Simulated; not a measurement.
Relaxed sheet of LuIBr:

```xyz
3
Lattice="3.8769 0.0000 0.0000 -1.9384 3.3575 0.0000 0.0000 0.0000 32.0000" Properties=species:S:1:pos:R:3 pbc="T T F"
Lu    0.0000    0.0000   16.0761
Br    0.0000    2.2383   17.8116
I     1.9384    1.1192   14.1122
```

Method: DFT PBE+D3(BJ), scalar-relativistic, plane waves, PAW. Cutoff 420 eV; k points 12×12×1 on the computed 3-atom cell (Γ-centred); Gaussian smearing, width 0.10 eV; no spin polarisation. No periodic images along c.

Atoms relax at each strain; gaps are the least on the k mesh and, where one was run, the band path; stress is positive in compression; a small gap beside an unstrained semimetal counts as not resolved, since a crossing can lie between the k points. Unstrained, the gap is none (metal or semimetal) and the thickness 3.699 Å.

(1) How does it respond to biaxial strain?

Spin-orbit coupling is left out, which matters for the bands of heavy elements. Spin polarisation was left out, and a magnetic state may lie lower. The sheet is a generated trial structure of the 1T type, which may not exist.

Answers

(1) 
```tsv
strain (%)	ΔE (meV/cell)	σxx (N/m)	σyy (N/m)	gap	thickness (Å)
-4	64.9	2.03	2.03	none (metal or semimetal)	3.888
-2	17.5	0.94	0.94	none (metal or semimetal)	3.790
+2	14.4	-0.89	-0.89	none (metal or semimetal)	3.626
+4	56.0	-1.56	-1.56	none (metal or semimetal)	3.546
+7	157.4	-2.26	-2.26	none (metal or semimetal)	3.425
```

The stresses at ±2 % give slopes of 46 (xx) and 46 N/m (yy), which are C11 + C12 and C22 + C12 of the sheet. The energy agrees: (ΔE₊ + ΔE₋)/(ε²·A) with A = 13.02 Å² is 98 N/m, against their sum of 91 N/m. Compression by 2 % costs more than stretching (17 against 14 meV), the usual anharmonicity of bonds.

Wall times with 3 atoms in the input, where recorded: PBE+D3(BJ) relaxation (5 runs), 34 to 54 s each; PBE+D3(BJ) cell relaxation, 94 s. They ran on 4 threads of Arm Neoverse V1. Launch command: `dft run input.yaml --threads 4 --pin off --max-ram 10240MiB --backend cpu --events-out ev --progress --plain --runs-dir out`. Each time covers all that its run computed. The hosts were shared with other jobs. The program was a development build.
